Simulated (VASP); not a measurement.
# A VASP 6.6.1 single-point calculation on CsH

INCAR

```
ISYM = -1
NELM = 97
LREAL = .FALSE.
GGA = PE
ISMEAR = -1
ISIF = 2
ENCUT = 520
IBRION = -1
NSW = 0
NBANDS = 12
EDIFF = 1E-7
LCHARG = .FALSE.
SIGMA = 0.02
LASPH = .TRUE.
LWAVE = .FALSE.
PREC = Accurate
```

KPOINTS

```
KPOINTS created by Atomic Simulation Environment
0
Gamma
4 4 4
0 0 0
```

POSCAR

```
Cs H
 1.0000000000000000
     3.8378749865000001    0.0247850844000000    0.0247850844000000
     0.0247850844000000    3.8378749865000001    0.0247850844000000
     0.0247850844000000    0.0247850844000000    3.8378749865000001
 Cs  H
   1   1
Cartesian
  0.0000000000000000  0.0000000000000000  0.0000000000000000
  1.9437225776499996  1.9437225776499996  1.9437225776499998
```

The recommended PBE PAW datasets give the neutral cell 10 valence electrons.

Command

```
mpirun -np 1 vasp_std
```

OSZICAR

```
N       E                     dE             d eps       ncg     rms          rms(c)
DAV:   1     0.443635782349E+02    0.44364E+02   -0.42669E+03  1536   0.700E+02
DAV:   2    -0.175249685361E+01   -0.46116E+02   -0.43375E+02  1964   0.115E+02
DAV:   3    -0.518114047425E+01   -0.34286E+01   -0.34217E+01  1900   0.336E+01
DAV:   4    -0.520578410338E+01   -0.24644E-01   -0.24642E-01  1792   0.328E+00
DAV:   5    -0.520586208115E+01   -0.77978E-04   -0.77977E-04  1920   0.195E-01    0.351E+00
DAV:   6    -0.457038848124E+01    0.63547E+00   -0.67416E-01  1688   0.280E+00    0.143E+00
DAV:   7    -0.443430248264E+01    0.13609E+00   -0.64830E-01  1672   0.263E+00    0.584E-01
DAV:   8    -0.445120286944E+01   -0.16900E-01   -0.62098E-02  1640   0.925E-01    0.342E-01
DAV:   9    -0.444485518975E+01    0.63477E-02   -0.15315E-02  1716   0.407E-01    0.462E-02
DAV:  10    -0.444493620288E+01   -0.81013E-04   -0.12280E-03  1848   0.140E-01    0.196E-02
DAV:  11    -0.444494300393E+01   -0.68011E-05   -0.10473E-05  1732   0.193E-02    0.895E-03
DAV:  12    -0.444494577885E+01   -0.27749E-05   -0.67675E-06  1880   0.106E-02    0.611E-03
DAV:  13    -0.444494628358E+01   -0.50473E-06   -0.18292E-06  1668   0.511E-03    0.160E-03
DAV:  14    -0.444494631449E+01   -0.30908E-07   -0.99448E-08  1676   0.125E-03
   1 F= -.44449463E+01 E0= -.44449463E+01  d E =-.276763E-11
```

Standard output (part)

```
POSCAR found type information on POSCAR CsH
 POSCAR found :  2 types and       2 ions
 LDA part: xc-table for (Slater+PW92), standard interpolation
 POSCAR, INCAR and KPOINTS ok, starting setup
 WAVECAR not read
 entering main loop
```

From OUTCAR

```
k-points           NKPTS =     64   k-points in BZ     NKDIM =     64   number of bands    NBANDS=     12

   NELECT =      10.0000    total number of electrons

   dimension x,y,z NGX =    30 NGY =   30 NGZ =   30
   dimension x,y,z NGXF=    60 NGYF=   60 NGZF=   60

  energy-cutoff  :      520.00
  volume of cell :       56.52
      direct lattice vectors                 reciprocal lattice vectors
     3.837874987  0.024785084  0.024785084     0.260582454 -0.001672049 -0.001672049
     0.024785084  3.837874987  0.024785084    -0.001672049  0.260582454 -0.001672049
     0.024785084  0.024785084  3.837874987    -0.001672049 -0.001672049  0.260582454

 k-points in reciprocal lattice and weights: KPOINTS created by Atomic Simulation Env
   0.00000000  0.00000000  0.00000000       0.016
   0.25000000  0.00000000  0.00000000       0.016
   0.50000000  0.00000000  0.00000000       0.016
  -0.25000000 -0.00000000 -0.00000000       0.016
   0.00000000  0.25000000  0.00000000       0.016
   0.25000000  0.25000000  0.00000000       0.016
   0.50000000  0.25000000  0.00000000       0.016
  -0.25000000  0.25000000  0.00000000       0.016
   ...

 E-fermi :   1.1045

 k-point     1 :       0.0000    0.0000    0.0000
  band No.  band energies     occupation
      1     -21.1976      2.00000
      2      -7.3069      2.00000
      3      -7.3069      2.00000
      4      -7.2991      2.00000
      5      -1.3150      2.00000
      6       3.9986      0.00000
      7       3.9986      0.00000
      8       7.6667      0.00000
      9       9.9259      0.00000
     10       9.9259      0.00000
     11       9.9737      0.00000
     12      10.8590      0.00000

 k-point     2 :       0.2500    0.0000    0.0000
  band No.  band energies     occupation
      1     -21.1252      2.00000
      2      -8.1021      2.00000
      3      -7.2341      2.00000
      4      -7.2296      2.00000
      5      -0.5449      2.00000
      6       4.3354      0.00000
      7       4.3889      0.00000
      8       7.5060      0.00000
      9       7.7220      0.00000
     10       7.7702      0.00000
     11      10.1319      0.00000
     12      11.9264      0.00000

 k-point     3 :       0.5000    0.0000    0.0000
  band No.  band energies     occupation
      1     -21.0504      2.00000
      2      -8.7539      2.00000
      3      -7.1590      2.00000
      4      -7.1552      2.00000
      5       0.3771      2.00000
      6       3.2556      0.00000
      7       4.7642      0.00000
      8       6.6782      0.00000
      9       6.7213      0.00000
     10      10.2798      0.00000
     11      10.3558      0.00000
     12      10.9968      0.00000

 k-point     4 :      -0.2500   -0.0000   -0.0000
  band No.  band energies     occupation
      1     -21.1252      2.00000
      2      -8.1021      2.00000
      3      -7.2341      2.00000
      4      -7.2296      2.00000
      5      -0.5449      2.00000
      6       4.3354      0.00000
      7       4.3889      0.00000
      8       7.5060      0.00000
      9       7.7220      0.00000
     10       7.7702      0.00000
     11      10.1319      0.00000
     12      11.9140      0.00000

 ...

  Total        0.0782420      0.0782413      0.0782431     -0.0170530     -0.0170537     -0.0170536
  in kB        2.2178506      2.2178289      2.2178798     -0.4833841     -0.4834054     -0.4834022
  external PRESSURE =       2.2178531 kB  Pullay stress =       0.0000000 kB

 POSITION                                       TOTAL-FORCE (eV/Angst)
 -----------------------------------------------------------------------------------
      0.00000      0.00000      0.00000        -0.000000      0.000000     -0.000000
      1.94372      1.94372      1.94372         0.000000     -0.000000      0.000000
 -----------------------------------------------------------------------------------
    total drift:                               -0.000000      0.000000      0.000000

  FREE ENERGIE OF THE ION-ELECTRON SYSTEM (eV)
  ---------------------------------------------------
  free  energy   TOTEN  =        -4.4449463145 eV

  energy  without entropy=       -4.4449463145  energy(sigma->0) =       -4.44494631
```

It converged. Results: gap between bands v and c on the k mesh 2.60 eV; least direct gap on the k mesh 2.65 eV; pressure 0.2 GPa. Band v is the last that the valence electrons fill when counted band by band, and c is the next.

On sound settings PBE gives a gap of 2.60 eV on its mesh and a pressure of 0.2 GPa for the intended cell.

The run took about 31 s on one core of a shared host (Intel Xeon Platinum 8488C) and held 0.19 GiB at most.
